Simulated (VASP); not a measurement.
Write the native input for VASP 6.6.1 that does the following.

| Property | Result |
| --- | --- |
| Task | single point |
| Functional | PBE |
| Potentials or basis | VASP PAW PBE potentials, release 64 (Ce, N) |
| Cutoff | 520 eV |
| k mesh | 7 × 7 × 7 |
| Occupations | gaussian, width 0.05 eV |
| Spin | collinear spin, antiferromagnetic start |
| Starting moments | [1.0, -1.0, 0.0, 0.0] μB |
| Hubbard terms | Ce f U = 8 eV |
| Supercell matrix | [1, 1, 0, -1, 1, 0, 0, 0, 1] |
| Further INCAR settings | ALGO = Fast; EDIFF = 1e-06 |

The structure of CeN lies in POSCAR:

```
CeN
1.0
    2.5055025500      2.5055025500      5.0110051000
    2.5055025500     -2.5055025500      0.0000000000
    2.5055025500      2.5055025500      0.0000000000
Ce N
2 2
Direct
    0.5000000000      0.0000000000      0.5000000000
    0.0000000000      0.5000000000      0.5000000000
    0.0000000000      0.0000000000      0.0000000000
    0.5000000000      0.5000000000      0.0000000000
```

The cell was built by a generator and isn't the measured one.

One way to write it, as run:

INCAR

```
SYSTEM = CeN
PREC = Accurate ; ENCUT = 520
EDIFF = 1E-6 ; ISMEAR = 0
SIGMA = 0.05 ; LREAL = .FALSE.
LASPH = .TRUE. ; NELM = 150
ALGO = Fast ; ISIF = 2
LWAVE = .FALSE. ; LCHARG = .FALSE.
ISPIN = 2 ; MAGMOM = 1 -1 0 0
LORBIT = 11 ; LMAXMIX = 6
LDAU = .TRUE. ; LDAUTYPE = 2
LDAUL = 3 -1 ; LDAUU = 8 0
LDAUJ = 0 0 ; LDAUPRINT = 1
GGA = PE
```

KPOINTS

```
regular mesh
0
G
  7 7 7
  0 0 0
```

Potentials or basis: VASP PAW PBE potentials, release 64 (Ce, N).

The run is started by

```console
$ cat potpaw_PBE.64/Ce/POTCAR potpaw_PBE.64/N/POTCAR > POTCAR
$ mpirun -np 1 vasp_std > vasp.out
```

Results of the run:

```json
{
 "Pressure": "4.0 GPa",
 "Band gap on the k mesh": "none (metal or under the smearing width)",
 "Net moment": "0.00 μB per cell",
 "Valence electrons inside the program's atomic spheres": "Ce 9.54; N 3.64"
}
```

Caveat: the magnetic or orbital state may not be the lowest; spin-orbit coupling is left out, which moves the levels of the heavy elements.

Wall time 11 min on 1 thread of Intel(R) Xeon(R) Platinum 8488C (Sapphire Rapids) (shared host), peak memory 0.29 GiB.
